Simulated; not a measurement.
# HfPt (CsCl type): equation of state

One table from this session's results is given with a row withheld; the runs are named, their logs left out.

Computed with an electronic-structure code (DFT r²SCAN, scalar-relativistic, plane waves, PAW, unless a step's input says otherwise).

1 further run of the same task is left out (it didn't finish). Runs told in other sessions of the task aren't counted.

## The system as given

The structure is cubic, space group Pm-3m (No. 221). The conventional cell has a = 3.313 Å, b = 3.313 Å, c = 3.313 Å, α = 90.00°, β = 90.00°, γ = 90.00°. Hf (site symmetry m-3m) has 8 Pt at 2.87 Å in its first shell of neighbours. Pt (site symmetry m-3m) has 8 Hf at 2.87 Å in its first shell of neighbours.

Structure file:

```
CELL_PARAMETERS angstrom
3.31302 0.00000 0.00000
0.00000 3.31302 0.00000
0.00000 0.00000 3.31302
ATOMIC_POSITIONS crystal
Hf 0.00000 0.00000 0.00000
Pt 0.50000 0.50000 0.50000
```

An earlier run at r²SCAN left this cell at 18.182 Å³/atom and 0.00 GPa (10×10×10 mesh).

Volume factors to run: 0.980, 1.020, 0.960, 1.040, 1.070.

Set-up of the first run:

input.yaml

```yaml
crystal:
  lattice:
    - [3.2907865712, 0.0, 0.0]
    - [0.0, 3.2907865712, 0.0]
    - [0.0, 0.0, 3.2907865712]
  atoms:
    - { symbol: Hf, position: [0.0, 0.0, 0.0] }
    - { symbol: Pt, position: [0.5, 0.5, 0.5] }
basis:
  ecutwfc: 500
  ecutrho_ratio: 4
kpoints:
  mp_grid: { grid: [10, 10, 10] }
hamiltonian:
  xc: r2scan
scf:
  occupations: { method: gaussian, width: 0.05 }
output:
  forces: true
  stress: true
  eigenvalues: true
```

On the command line:

```bash
$ dft run input.yaml --threads 2 --pin off --max-ram 2662MiB --backend cpu --events-out ev --progress --plain --runs-dir out
```

Among the steps run: Scaling the volume by 0.980; Volume × 1.020; At 0.960 of the relaxed volume; Volume × 1.040; Volume × 1.070.

One of the session's tables, all rows but one given; the rest of the session is left out.

It belongs to the step «The fit». 

| volume (Å³/atom) | energy (meV/atom) | pressure (GPa) |
| --- | --- | --- |
| 17.455 | 19.00 | 8.69 |
| 17.818 | 4.60 | 4.10 |
| 18.182 | 0.00 | 0.00 |
| 18.546 | ? | ? |
| 18.909 | 16.40 | -6.99 |
| 19.455 | 47.87 | -11.27 |

Q: Estimate the row for volume (Å³/atom) = 18.546 from the others.

Worked estimate for «energy (meV/atom)». A straight line through the neighbours (18.182, 0.00) and (18.909, 16.40) gives 0.00 + (16.40 − 0.00) × (18.546 − 18.182) / (18.909 − 18.182) = 8.21; a parabola fitted to 4 rows on both sides gives 4.40.

**Answer.** energy (meV/atom): 4.22; pressure (GPa): -3.68. In «energy (meV/atom)» the line misses by +3.99 and the parabola by +0.18.

Run times: 6 of the runs behind this (r2SCAN single point; inputs of 2 atoms) took 3.3 to 19 s of wall time each (median 4.8 s), on 2 threads of Arm Neoverse V1. The hosts were shared, and the program was a development build.
